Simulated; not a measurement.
## Equation of state of selenium, trigonal (grey) selenium

The calculation used DFT, r2SCAN, plane waves (500 eV) with PAW, scalar-relativistic. The PAW files were generated under PBE, with cores re-solved for the functional.

The cell is scaled uniformly from the relaxed one, with fractional coordinates and shape fixed. Energies are extrapolated to zero smearing, pressures are those at the given smearing. Because the bonds are stretched with the cell, B₀ of this curve lies above the true bulk modulus of such a structure. Magnetic state: spin not included.

| V (Å³/atom) | E − E₀ (meV/atom) | P (GPa) |
| --- | --- | --- |
| 25.603 | 86.8 | 8.90 |
| 26.766 | 35.8 | 5.28 |
| 27.930 | 8.4 | 2.37 |
| 29.094 | 0.0 | 0.03 |
| 30.258 | 6.8 | -1.85 |
| 31.421 | 26.0 | -3.36 |
| 32.585 | 55.0 | -4.58 |

Problem. Fit a third-order Birch-Murnaghan equation.

Solution. V₀ = 29.11 Å³/atom, B₀ = 52 GPa, B₀′ = 4.4.

Cost: 7 timed runs behind this (r2SCAN equation of state; inputs of 3 atoms) needed 20 to 27 s of wall time each (median 24 s), on one thread (processor not recorded). The program was a development build.
